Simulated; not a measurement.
# CuO: two electronic states of one cell

Aim: solve CuO (a thin film with vacuum on both sides) from each of its saved states, at one geometry and mesh, and see which is lowest and how they differ.

Computed, not measured: unnamed code, DFT, PBE, with U_eff = 2.43 eV on Cu d, dipole correction along c, plane waves, PAW.

## Step 1: The structure

Cell: a = 2.749 Å, b = 2.816 Å, c = 20.766 Å, α = 90.00°, β = 90.00°, γ = 77.02°. Nearest neighbours (Å): Cu1: 4 O at 1.87 to 1.94; Cu2: 2 O at 1.83 to 1.88; O3: 4 Cu at 1.83 to 1.94; O4: 2 Cu at 1.87 to 1.92.

Coordinates:

```
Cu O
1.0
     2.74867    0.00000    0.00000
     0.63239    2.74406    0.00000
     0.00000    0.00000   20.76579
Cu O
2 2
Direct
  0.59669 0.07747 0.53011
  0.00781 0.53641 0.40933
  0.50918 0.58428 0.46869
  0.66898 0.57378 0.59067
```

The states: A, no atom with a moment over 0.3 μB (no spin polarisation); B, O4 down (collinear spin). Each run reads its own saved solution as saved_state.

## Step 2: State A: the run

Input file input.yaml:

```yaml
crystal:
  lattice:
    - [2.748672, 0.0, 0.0]
    - [0.632393, 2.744061, 0.0]
    - [0.0, 0.0, 20.76578544]
  atoms:
    - { symbol: Cu, position: [0.596692, 0.077468, 0.53011288] }
    - { symbol: Cu, position: [0.007812, 0.536412, 0.40932716] }
    - { symbol: O, position: [0.509175, 0.584282, 0.46868854] }
    - { symbol: O, position: [0.668976, 0.573785, 0.59067284] }
kpoints:
  mp_grid: { grid: [7, 7, 1], shift: [0.5, 0.0, 0.0] }
magnetization:
  spin_polarized: false
scf:
  occupations: { method: fermi_dirac, width: 0.0159 }
  lower_state_search: "off"
  max_iter: 200
hamiltonian:
  pseudopotentials: { kind: paw }
  xc: pbe
  hubbard:
    projectors: all-electron-ortho-atomic
    sites: [{ species: Cu, l: d, u_eff: 2.43 }]
efield:
  axis: 3
  dipole_correction: true
basis:
  ecutwfc: 420
  fft_grid_basis: typed
output:
  forces: true
  stress: true
  eigenvalues: true
  bader: true
  populations: true
  elf: true
  write_potential: true
  volumetric_format: npy
  dos:
    e_range: [-12, 8]
    de: 0.05
    projected: { site_lists: { Cu: [Cu], O: [O] } }
    method: { smearing: { sigma: 0.1, scheme: gaussian } }
  write_potential_components: true
checkpoint:
  read: saved_state
```

The log of the run, cut to the lines that bear on the results:

```text
Warning: checkpoint.read: basis.xc_grid differs: saved 1, current 2 (points along each axis for each point of the dense box; where the key is left out runs that use forces, runs that use the stress, dielectric runs by a finite field, finite-displacement phonons, runs of [...]
Warning: RAYON_NUM_THREADS=1 ignored (pool sized by the plan → 1); use --threads N
Cu: projections on atomic orbitals take those of the free atom [Ne] 3s2 3p6 3d10 4s1, of charge +0.00 (hamiltonian.pseudopotentials.projection_atoms); the dataset's partial waves leave at most 2.0e-6 of an orbital's norm unspanned inside its sphere
O: projections on atomic orbitals take those of the free atom [He] 2s2 2p4, of charge +0.00 (hamiltonian.pseudopotentials.projection_atoms); the dataset's partial waves leave at most 1.9e-8 of an orbital's norm unspanned inside its sphere
[...]
Pseudopotentials: kind: paw
Pseudopotential: Cu, paw, valence charge 19, recommended cutoff 420 eV (normal), Cu.paw
Pseudopotential: O, paw, valence charge 6, recommended cutoff 420 eV (normal), O.paw
Functional definition: PBE
[...]
Crystal: 4 atoms, lattice volume = 156.626 Å³
Basis set: ecut = 420 eV, 3099 PW (Γ), exchange–correlation on 40×40×288 points (8 copies of the dense FFT grid, shifted against one another)
Bands: 30, of which v1, the nominal top of the filled ones, is band 25 counted from 1 (24 counted from 0)
Symmetry: 1 space group operations
Space group: P1 (ITA 1), of the structure as read, at distance tolerance 5.4e-5 Å
k-points: 25 of 49 (time reversal used)
[...]
SCF iter  15: F=-14378.838003 eV  HF=-14378.838003 eV  |F-HF|=5.66e-7  |Δ(HF+E_count)|=   5.02e-7  Δρ=7.79e-6  dr2=6.43e-8  ethr=2.00e-10  p=-0.148 e·Å  D=-1.71e-1 V/Å  ΔV_dip=3.56 eV  dr2_dipole=3.27e-9  V_vac-E_F(+/−)=8.43/4.87 eV  ⟨swp⟩=14.1  Hψ=5811  notcnv=0
[...]
WARN: The output density's exchange-correlation potential varies sharply where the density is thin. Do not read a vacuum level from v_tot or v_xc, or from such a field of the output density. On a cell that repeats whose density bears no net charge and no dipole along the vacuum's axis use [...]
SCF converged after 15 iterations
Free energy (F): -14378.838003 eV
[...]
E sigma→0 (E₀):  -14378.836670 eV
Entropy (-TS):   -0.002666 eV (-0.667 meV/atom)
Fermi energy:    -1.906824 eV
Dipole field:    D = -0.171242 V/Å  (p = -0.148222 e·Å, saw-weighted, corrected)
Work function:   Φ+ = 8.4251 eV   Φ− = 4.8691 eV
Levels:          The Fermi level and band energies are counted from a zero that moves with the ramp; work functions are not
[...]
--- Forces (eV/Å), atoms counted from 1 ---
  atom   1  Cu    -0.02848245     0.02670988     1.61568812
  atom   2  Cu     0.37204072    -0.07800694    -1.60342291
  atom   3  O     -0.21270962     0.25862273     1.28008206
  atom   4  O     -0.13087357    -0.20736115    -1.29233978
[...]
--- Stress (GPa, compression-positive) ---
        4.256058      -0.640770      -0.845297
       -0.640770      -1.198615      -0.403836
       -0.845294      -0.403836       0.781098
  P = ⅓ Tr σ = 1.2795 GPa (12.795 kbar)
--- Band table (eV; the first three rows and the last of 25) ---
[...]
Occupation matrices written to <dir>
--- Löwdin populations: 4 sites ---
  site symbol       q [e]
     0     Cu     17.8909
     1     Cu     18.3829
     2      O      6.9269
     3      O      6.5317
  spilling = 0.005352 (of n_electrons = 50.000000)
--- Bader charges: 4 sites ---
  site symbol  charge [e]  shift [e]
     0     Cu      1.0671     0.0081
     1     Cu      0.4993     0.0050
     2      O     -0.9899     0.0088
     3      O     -0.5766     0.0044
  estimated error of the sums over rays = 2.8e-4 e
```

Run time: 49 s. Hardware: 1 thread of an x86-64 CPU, shared host; peak memory 0.54 GiB.

## Step 3: What state A looks like

Counts of states in windows (eV from the Fermi level; Gaussian smearing of 0.1 eV), total and projected:

```csv
from,to,total,Cu s,Cu d,O p
-8.0,-7.0,1.20,0.10,0.35,0.72
-7.0,-6.0,2.70,0.13,0.90,1.62
-6.0,-5.0,2.18,0.04,1.09,1.02
-5.0,-4.0,3.77,0.06,2.70,0.97
-4.0,-3.0,7.44,0.15,6.34,0.84
-3.0,-2.0,6.22,0.23,4.86,1.01
-2.0,-1.0,4.00,0.08,1.88,1.94
-1.0,0.0,2.44,0.15,0.71,1.48
0.0,1.0,2.23,0.14,0.67,1.32
1.0,2.0,0.58,0.14,0.13,0.26
2.0,3.0,0.64,0.34,0.05,0.10
3.0,4.0,0.40,0.21,0.01,0.03
4.0,5.0,0.76,0.20,0.01,0.04
```

By element, from the tables in the log (a charge is positive for electrons lost): Löwdin charges also hold the electrons that the projection spills.

```csv
element,atoms,Bader charge (e),Bader volume (Å³),Löwdin charge (e)
Cu,2,+0.50 to +1.07,9.7 to 20.1,+0.62 to +1.11
O,2,-0.99 to -0.58,9.6 to 15.1,-0.93 to -0.53
```

The Löwdin projection spills 0.5 % of the electrons and depends on the orbitals chosen; where it disagrees with Bader's partition, neither is an observable.

Occupation eigenvalues of the Hubbard shells:

```csv
atom,shell,spin,eigenvalues
Cu1,d,each,0.71 0.97 0.99 0.99 0.99
Cu2,d,each,0.92 0.96 0.99 0.99 0.99
```

## Step 4: State B: the run

input.yaml, as its differences from that of step 2:

```diff
@@ -6,6 +6,6 @@
   atoms:
-    - { symbol: Cu, position: [0.596692, 0.077468, 0.53011288] }
-    - { symbol: Cu, position: [0.007812, 0.536412, 0.40932716] }
-    - { symbol: O, position: [0.509175, 0.584282, 0.46868854] }
-    - { symbol: O, position: [0.668976, 0.573785, 0.59067284] }
+    - { symbol: Cu, position: [0.596692, 0.077468, 0.53011288], spin: 1.0 }
+    - { symbol: Cu, position: [0.007812, 0.536412, 0.40932716], spin: 1.0 }
+    - { symbol: O, position: [0.509175, 0.584282, 0.46868854], spin: 0.0 }
+    - { symbol: O, position: [0.668976, 0.573785, 0.59067284], spin: 0.0 }
 kpoints:
@@ -13,3 +13,3 @@
 magnetization:
-  spin_polarized: false
+  spin_polarized: true
 scf:
```

The log of the run, cut to the lines that bear on the results:

```text
Warning: checkpoint.read: basis.xc_grid differs: saved 1, current 2 (points along each axis for each point of the dense box; where the key is left out runs that use forces, runs that use the stress, dielectric runs by a finite field, finite-displacement phonons, runs of [...]
Warning: RAYON_NUM_THREADS=1 ignored (pool sized by the plan → 1); use --threads N
Cu: projections on atomic orbitals take those of the free atom [Ne] 3s2 3p6 3d10 4s1, of charge +0.00 (hamiltonian.pseudopotentials.projection_atoms); the dataset's partial waves leave at most 2.0e-6 of an orbital's norm unspanned inside its sphere
O: projections on atomic orbitals take those of the free atom [He] 2s2 2p4, of charge +0.00 (hamiltonian.pseudopotentials.projection_atoms); the dataset's partial waves leave at most 1.9e-8 of an orbital's norm unspanned inside its sphere
[...]
[... 4 set-up lines as earlier in the session ...]
[...]
Crystal: 4 atoms, lattice volume = 156.626 Å³
[...]
WARN: The output density's exchange-correlation potential varies sharply where the density is thin. Do not read a vacuum level from v_tot or v_xc, or from such a field of the output density. On a cell that repeats whose density bears no net charge and no dipole along the vacuum's axis use [...]
Work function:   Φ+ = 8.3975 eV   Φ− = 4.8435 eV
Levels:          The Fermi level and band energies are counted from a zero that moves with the ramp; work functions are not
[...]
--- Forces (eV/Å), atoms counted from 1 ---
  atom   1  Cu    -0.03372624     0.02291643     1.59610271
  atom   2  Cu     0.36555353    -0.07449296    -1.56748213
  atom   3  O     -0.22625481     0.27127073     1.17627311
  atom   4  O     -0.10557129    -0.21969395    -1.20489047
[...]
--- Stress (GPa, compression-positive) ---
        4.139933      -0.595763      -0.778537
       -0.595764      -0.954646      -0.445225
       -0.778538      -0.445225       0.936871
  P = ⅓ Tr σ = 1.3741 GPa (13.741 kbar)
--- Band table (eV; the first three rows and the last of 50) ---
[...]
Occupation matrices written to <dir>
--- Löwdin populations: 4 sites ---
  site symbol       q [e]    m [muB]
     0     Cu     17.8958     0.0017
     1     Cu     18.3807     0.0985
     2      O      6.9261     0.1107
     3      O      6.5293    -0.3545
  spilling = 0.005361 (of n_electrons = 50.000000)
--- Bader charges: 4 sites ---
  site symbol  charge [e]  shift [e]    m [muB]
     0     Cu      1.0625     0.0081    -0.0012
     1     Cu      0.5003     0.0050     0.1097
     2      O     -0.9884     0.0088     0.0947
     3      O     -0.5744     0.0043    -0.3428
  estimated error of the sums over rays = 2.8e-4 e
```

It took 87 s on 1 thread of an x86-64 CPU, shared host; peak memory 0.62 GiB.

## Step 5: State B: levels and charges

Counts of states in windows (eV from the Fermi level; Gaussian smearing of 0.1 eV), total and projected:

```csv
from,to,total,up,down,Cu s,Cu d,O p
-8.0,-7.0,1.36,0.76,0.60,0.11,0.40,0.83
-7.0,-6.0,2.60,1.27,1.33,0.12,0.87,1.56
-6.0,-5.0,2.13,0.98,1.16,0.03,1.08,1.00
-5.0,-4.0,3.78,1.90,1.88,0.06,2.71,0.97
-4.0,-3.0,7.83,4.05,3.78,0.16,6.75,0.83
-3.0,-2.0,6.03,2.95,3.09,0.24,4.61,1.07
-2.0,-1.0,3.86,1.71,2.16,0.07,1.75,1.93
-1.0,0.0,2.35,1.29,1.05,0.16,0.68,1.42
0.0,1.0,2.25,1.15,1.10,0.14,0.68,1.33
1.0,2.0,0.57,0.34,0.23,0.15,0.12,0.25
2.0,3.0,0.61,0.29,0.32,0.32,0.05,0.10
3.0,4.0,0.43,0.22,0.21,0.23,0.01,0.03
4.0,5.0,0.76,0.38,0.39,0.19,0.01,0.04
```

By element, from the tables in the log (a charge is positive for electrons lost): Löwdin charges also hold the electrons that the projection spills.

```csv
element,atoms,Bader charge (e),Bader volume (Å³),Löwdin charge (e),"Bader moment, size (μB)"
Cu,2,+0.50 to +1.06,9.7 to 20.1,+0.62 to +1.10,0.00 to 0.11
O,2,-0.99 to -0.57,9.6 to 15.1,-0.93 to -0.53,0.09 to 0.34
```

The Löwdin projection spills 0.5 % of the electrons and depends on the orbitals chosen; where it disagrees with Bader's partition, neither is an observable.

Eigenvalues of the corrected shells' occupation matrices:

```csv
atom,shell,spin,eigenvalues
Cu1,d,up,0.71 0.97 0.99 0.99 0.99
Cu1,d,down,0.71 0.97 0.99 0.99 0.99
Cu2,d,up,0.96 0.97 0.99 0.99 0.99
Cu2,d,down,0.86 0.96 0.99 0.99 0.99
```

The main site moments: O4 down.

## Step 6: Comparison

```csv
state,free energy (meV/atom),largest site moment (μB),size of the net moment (μB/cell),gap (eV),pressure (GPa),largest force (eV/Å),SCF cycles
A,8.0,–,–,metal,1.3,1.65,15
B,0.0,0.30,0.14,metal,1.4,1.61,17
```

What this shows: State B lies lowest, 8.0 meV per atom under state A. The atoms are far from rest (forces to 1.6 eV/Å), so order and character hold for this geometry alone. Not all runs allow spin: where it is off, the gap in energy is mostly the cost of forbidding moments, not two ends of one search.

Caveats: the exchange-correlation potential is rough where the density is thin; the k mesh is coarse for a cell without a gap; stress is the mean over slab and vacuum.
